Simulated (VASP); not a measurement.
# BaO in VASP: relaxation of the atoms with PBE

Aim: the relaxation of the atoms of BaO with PBE.

Everything below comes from runs of VASP 6.6.1. Logs are shortened: lines on timing, memory, paths and dates and some standing lists are left out, and cuts for length are marked.

### Step 1. Starting point

The cell holds a slab with vacuum, 8 atoms: a = 3.968 Å, b = 3.968 Å, c = 22.418 Å, α = 90.00°, β = 90.00°, γ = 90.00°.

The cell was built by a generator and needn't be a form met in nature.

### Step 2. Relaxation of the atoms, PBE

Input file INCAR:

```
SYSTEM = BaO
ALGO     = Normal         ! electronic algorithm
DIPOL    = 0.5 0.5 0.500
EDIFF    = 1E-6           ! SCF threshold, eV
EDIFFG   = -0.01          ! ionic threshold
ENCUT    = 700            ! plane-wave cutoff, eV
GGA      = PE             ! functional
IBRION   = 2              ! ionic algorithm
IDIPOL   = 3            
ISIF     = 2              ! what is computed and relaxed
ISMEAR   = 0              ! smearing method
KPAR     = 2            
LASPH    = .True.         ! aspherical terms in the spheres
LCHARG   = .False.        ! write CHGCAR
LDIPOL   = .True.       
LREAL    = .False.        ! projectors in reciprocal space
LWAVE    = .False.        ! write WAVECAR
NELM     = 120            ! most SCF steps
NSW      = 90             ! ionic steps
PREC     = Accurate       ! precision mode
SIGMA    = 0.03           ! smearing width, eV
```

Input file KPOINTS:

```
k-points
0
Gamma
  7 7 1
  0 0 0
```

Input file POSCAR:

```
BaO
1.0
    3.9682690800      0.0000000000      0.0000000000
    0.0000000000      3.9682690800      0.0000000000
    0.0000000000      0.0000000000     22.4179700000
Ba O
4 4
Direct
    0.0000000000      0.0000000000      0.3122495000
    0.5000000000      0.5000000000      0.4374165000
    1.0000000000      1.0000000000      0.5625835000
    0.5000000000      0.5000000000      0.6877505000
    0.5000000000      0.5000000000      0.3122495000
    0.0000000000      1.0000000000      0.4374165000
    0.5000000000      0.5000000000      0.5625835000
    0.0000000000      1.0000000000      0.6877505000
```

Potentials or basis: VASP PAW PBE potentials, release 64 (Ba_sv, O).

Started as:

```console
cat potpaw_PBE.64/Ba_sv/POTCAR potpaw_PBE.64/O/POTCAR > POTCAR
mpirun -np 2 vasp_std > vasp.out
```

OUTCAR:

```text
SYSTEM = BaO
   EDIFF = 1E-6
   EDIFFG = -0.01
   ENCUT = 700
   GGA = PE
   IBRION = 2
   ISIF = 2
   ISMEAR = 0
   LASPH = .True.
   LREAL = .False.
   NELM = 120
   NSW = 90
   PREC = Accurate

 ion  position               nearest neighbor table
   1  0.000  0.000  0.312-   5 2.81   5 2.81   5 2.81   5 2.81   6 2.81   2 3.97   2 3.97   2 3.97
                             2 3.97
   2  0.500  0.500  0.437-   6 2.81   6 2.81   6 2.81   6 2.81   5 2.81   7 2.81   1 3.97   1 3.97
                             1 3.97   1 3.97   3 3.97   3 3.97   3 3.97   3 3.97
   3  0.000  0.000  0.563-   7 2.81   7 2.81   7 2.81   7 2.81   8 2.81   6 2.81   4 3.97   4 3.97
                             4 3.97   4 3.97   2 3.97   2 3.97   2 3.97   2 3.97
   4  0.500  0.500  0.688-   8 2.81   8 2.81   8 2.81   8 2.81   7 2.81   3 3.97   3 3.97   3 3.97
                             3 3.97
   5  0.500  0.500  0.312-   1 2.81   1 2.81   1 2.81   1 2.81   2 2.81
   6  0.000  0.000  0.437-   2 2.81   2 2.81   2 2.81   2 2.81   1 2.81   3 2.81
   7  0.500  0.500  0.563-   3 2.81   3 2.81   3 2.81   3 2.81   4 2.81   2 2.81
   8  0.000  0.000  0.688-   4 2.81   4 2.81   4 2.81   4 2.81   3 2.81

  LATTYP: Found a simple tetragonal cell.
 ALAT       =     3.9682690800
 C/A-ratio  =     5.6493069265

  Lattice vectors:

 A1 = (   3.9682690800,   0.0000000000,   0.0000000000)
 A2 = (   0.0000000000,   3.9682690800,   0.0000000000)
 A3 = (   0.0000000000,   0.0000000000,  22.4179700000)

Analysis of symmetry for initial positions (statically):
=====================================================================
 Subroutine PRICEL returns:
 Original cell was already a primitive cell.

 Routine SETGRP: Setting up the symmetry group for a
 simple tetragonal supercell.

 Subroutine GETGRP returns: Found 16 space group operations
 (whereof  8 operations were pure point group operations)
 out of a pool of 16 trial point group operations.

The static configuration has the point symmetry C_4v.
 The point group associated with its full space group is D_4h.

Analysis of symmetry for dynamics (positions and initial velocities):
=====================================================================
 Subroutine PRICEL returns:
 Original cell was already a primitive cell.

 Routine SETGRP: Setting up the symmetry group for a
 simple tetragonal supercell.

 Subroutine GETGRP returns: Found 16 space group operations
 (whereof  8 operations were pure point group operations)
 out of a pool of 16 trial point group operations.

The dynamic configuration has the point symmetry C_4v.
 The point group associated with its full space group is D_4h.

 Subroutine INISYM returns: Found 16 space group operations
 (whereof  8 operations are pure point group operations),
 and found     1 'primitive' translations

----------------------------------------------------------------------------------------

                                     Primitive cell

  volume of cell :     353.0193

  direct lattice vectors                    reciprocal lattice vectors
     3.968269080  0.000000000  0.000000000     0.251999040  0.000000000  0.000000000
     0.000000000  3.968269080  0.000000000     0.000000000  0.251999040  0.000000000
     0.000000000  0.000000000 22.417970000     0.000000000  0.000000000  0.044607072

  length of vectors
     3.968269080  3.968269080 22.417970000     0.251999040  0.251999040  0.044607072

  position of ions in fractional coordinates (direct lattice)
     0.000000000  0.000000000  0.312249500
     0.500000000  0.500000000  0.437416500
     0.000000000  0.000000000  0.562583500
     0.500000000  0.500000000  0.687750500
     0.500000000  0.500000000  0.312249500
     0.000000000  0.000000000  0.437416500
     0.500000000  0.500000000  0.562583500
[... 59 lines left out ...]
 SYSTEM =  BaO
   PREC   = accura    normal or accurate (medium, high low for compatibility)
   ISTART =      0    job   : 0-new  1-cont  2-samecut
   ICHARG =      2    charge: 1-file 2-atom 10-const
   ISPIN  =      1    spin polarized calculation?
   LNONCOLLINEAR =      F non collinear calculations
   LSORBIT =      F    spin-orbit coupling
   LASPH  =      T    aspherical Exc in radial PAW
   ENCUT  =  700.0 eV  51.45 Ry    7.17 a.u.   8.56  8.56 48.36*2*pi/ulx,y,z
   NELM   =    120;   NELMIN=  2; NELMDL= -5     # of ELM steps
   EDIFF  = 0.1E-05   stopping-criterion for ELM
   LREAL  =      F    real-space projection
   EDIFFG = -.1E-01   stopping-criterion for IOM
   NSW    =     90    number of steps for IOM
   IBRION =      2    ionic relax: 0-MD 1-quasi-New 2-CG
   NFREE  =      1    steps in history (QN), initial steepest desc. (CG)
   ISIF   =      2    stress and relaxation
   ISYM   =      2    0-nonsym 1-usesym 2-fastsym
   POTIM  = 0.5000    time-step for ionic-motion
   TEBEG  =    0.0;   TEEND  =   0.0 temperature during run
   PSTRESS=    0.0 pullay stress
   NELECT =      64.0000    total number of electrons
   NUPDOWN=      -1.0000    fix difference up-down
   EMIN   =  10.00;   EMAX   =-10.00  energy-range for DOS
   EFERMI =   0.00;   METHOD = LEGACY
   ISMEAR =     0;   SIGMA  =   0.03  broadening in eV -4-tet -1-fermi 0-gaus
   EFERMI_NEDOS =   21; number of points for ismear=-14 and -15
   IALGO  =     38    algorithm
   IMIX   =      4    mixing-type and parameters
     AMIX     =   0.40;   BMIX     =  1.00
     AMIX_MAG =   1.60;   BMIX_MAG =  1.00
  volume/ion in A,a.u.               =      44.13       297.79
  Fermi-wavevector in a.u.,A,eV,Ry     =   0.926550  1.750925 11.680521  0.858494
  Thomas-Fermi vector in A             =   2.052524
   LORBIT       =      0    0 simple, 1 ext, 2 COOP (PROOUT), +10 PAW based schemes
   GGA     = PE    functional components
   LHFCALC =     F    Hartree Fock is set to
   AEXX    =    0.0000 exact exchange contribution
   IVDW    =     0    specifies the selected vdW correction
   LEPSILON=     F    determine dielectric tensor
   LRPA    =     F    only Hartree local field effects (RPA)
 conjugate gradient relaxation of ions
 non-spin polarized calculation
 Gauss-broadening in eV      SIGMA  =   0.03
  energy-cutoff  :      700.00
  volume of cell :      353.02
 maximum number of plane-waves:     14903
 NGX is ok and might be reduce to    36
   NGX = 17   NGY = 17   NGZ = 97

--------------------------------------- Ionic step        1  -------------------------------------------

 number of electron      64.0000004 magnetization

 Free energy of the ion-electron system (eV)
  ---------------------------------------------------
  ext. energy  EPLUGINS =         0.00000000
  ---------------------------------------------------
  free energy    TOTEN  =       -46.50743401 eV

  energy without entropy =      -46.50743401  energy(sigma->0) =      -46.50743401

------------------------ aborting loop because EDIFF is reached ----------------------------------------

  FORCE on cell =-STRESS in cart. coord.  units (eV):
  Direction    XX          YY          ZZ          XY          YZ          ZX
  --------------------------------------------------------------------------------------
  -------------------------------------------------------------------------------------
  Total       -3.0653833     -3.0653833     -1.8878511      0.0000000      0.0000000      0.0000000
  in kB      -13.9122336    -13.9122336     -8.5680071      0.0000000      0.0000000      0.0000000
  external PRESSURE =     -12.1308248 kB  Pullay stress =       0.0000000 kB
[... 107 lines left out ...]
  FREE ENERGIE OF THE ION-ELECTRON SYSTEM (eV)
  ---------------------------------------------------
  free  energy   TOTEN  =       -46.5916871296 eV

  energy  without entropy=      -46.5916871296  energy(sigma->0) =      -46.59168713

[... ionic steps 4 to 9 ...]

--------------------------------------- Ionic step       10  -------------------------------------------

 number of electron      64.0000004 magnetization

------------------------ aborting loop because EDIFF is reached ----------------------------------------
[... 37 lines left out ...]
--------------------------------------- Ionic step       11  -------------------------------------------

 number of electron      64.0000004 magnetization

 dipolmoment           0.000000      0.000000     -0.000000 electrons x Angstroem

------------------------ aborting loop because EDIFF is reached ----------------------------------------

  FORCE on cell =-STRESS in cart. coord.  units (eV):
  Direction    XX          YY          ZZ          XY          YZ          ZX
  --------------------------------------------------------------------------------------
  -------------------------------------------------------------------------------------
  Total       -2.5401898     -2.5401898     -0.3120465      0.0000000      0.0000000     -0.0000000
  in kB      -11.5286443    -11.5286443     -1.4162223      0.0000000      0.0000000     -0.0000000
  external PRESSURE =      -8.1578370 kB  Pullay stress =       0.0000000 kB
[... 29 lines left out ...]
--------------------------------------- Ionic step       12  -------------------------------------------

 number of electron      64.0000004 magnetization

 dipolmoment           0.000000      0.000000      0.000000 electrons x Angstroem

 Free energy of the ion-electron system (eV)
  ---------------------------------------------------
  ext. energy  EPLUGINS =         0.00000000
  ---------------------------------------------------
  free energy    TOTEN  =       -46.65515062 eV

  energy without entropy =      -46.65515062  energy(sigma->0) =      -46.65515062

 E-fermi :  -0.5894     XC(G=0):  -5.2813

 val. band max:       -0.7638867991   @ k =   0.4286   0.4286   0.0000
 cond. band min:       1.3097093566   @ k =   0.0000   0.0000   0.0000
 fundamental gap:      2.0735961557
 Fermi energy:        -0.5893506161

 k-point     1 :       0.0000    0.0000    0.0000
  band No.  band energies     occupation
      1     -26.7997      2.00000
      2     -26.7928      2.00000
      3     -26.5124      2.00000
      4     -26.4004      2.00000
      5     -15.9573      2.00000
      6     -15.8930      2.00000
[... 399 lines left out ...]
     37       3.9416      0.00000
     38       4.1201      0.00000

------------------------ aborting loop because EDIFF is reached ----------------------------------------

 vacuum level on the upper side and lower side of the slab       (xc-potential included)        -0.002        -0.002

  FORCE on cell =-STRESS in cart. coord.  units (eV):
  Direction    XX          YY          ZZ          XY          YZ          ZX
  --------------------------------------------------------------------------------------
  -------------------------------------------------------------------------------------
  Total       -2.5398153     -2.5398153     -0.3016760      0.0000000      0.0000000      0.0000000
  in kB      -11.5269445    -11.5269445     -1.3691558      0.0000000      0.0000000      0.0000000
  external PRESSURE =      -8.1410150 kB  Pullay stress =       0.0000000 kB
[... 23 lines left out ...]
  FREE ENERGIE OF THE ION-ELECTRON SYSTEM (eV)
  ---------------------------------------------------
  free  energy   TOTEN  =       -46.6551506217 eV

  energy  without entropy=      -46.6551506217  energy(sigma->0) =      -46.65515062

 reached required accuracy - stopping structural energy minimisation

 vacuum level on the upper side and lower side of the slab         2.336         2.336
```

Run time: 9.8 min. Hardware: 2 MPI ranks of Intel Xeon 6975P-C (Granite Rapids), shared host; peak memory 0.69 GiB.

Results:

```yaml
Free_energy: -46.6552 eV
Energy_gained_by_relaxing: 18.5 meV/atom
Ionic_steps: 12
Largest_force_after_relaxing: 0.009 eV/Å
Band_gap_on_the_k_mesh: 2.07 eV, indirect (least direct gap 2.14 eV)
```

Forces on the atoms (eV/Å):
```
Ba   0.000  0.000  0.006
Ba   0.000  0.000  0.003
Ba   0.000  0.000 -0.003
Ba   0.000  0.000 -0.006
O    0.000  0.000  0.009
O    0.000  0.000  0.002
O    0.000  0.000 -0.002
O    0.000  0.000 -0.009
```

Step by step:
```
step  energy change (eV)  largest force (eV/Å)  pressure (GPa)
   1              0.0000                0.5648           -1.21
   2             -0.0384                0.4245           -1.23
   3             -0.0843                0.3833           -1.25
   4             -0.1175                0.3095           -1.16
   5             -0.1403                0.1926           -0.98
   6             -0.1471                0.0413           -0.81
   7             -0.1472                0.0421           -0.81
   8             -0.1474                0.0167           -0.81
   9             -0.1474                0.0267           -0.81
  10             -0.1476                0.0173           -0.81
  11             -0.1477                0.0113           -0.82
  12             -0.1477                0.0093           -0.81
```

Final structure:
```yaml
crystal:
  lattice:
    - [3.96827, 0.00000, 0.00000]
    - [0.00000, 3.96827, 0.00000]
    - [0.00000, 0.00000, 22.41797]
  atoms:
    - { symbol: Ba, position: [0.00000, 0.00000, 0.31299] }
    - { symbol: Ba, position: [0.50000, 0.50000, 0.43604] }
    - { symbol: Ba, position: [0.00000, 0.00000, 0.56396] }
    - { symbol: Ba, position: [0.50000, 0.50000, 0.68701] }
    - { symbol: O, position: [0.50000, 0.50000, 0.31992] }
    - { symbol: O, position: [0.00000, 0.00000, 0.43064] }
    - { symbol: O, position: [0.50000, 0.50000, 0.56936] }
    - { symbol: O, position: [0.00000, 0.00000, 0.68008] }
```

Levels at points of the mesh, in eV from the valence-band top:
```
           k point  band 29  band 30  band 31  band 32  band 33  band 34  band 35  band 36
(0.00, 0.00, 0.00)    -0.07    -0.07    -0.06    -0.06     2.07     2.28     2.32     2.80
```

Caveat: spin-orbit coupling is left out, which moves the levels of the heavy elements.
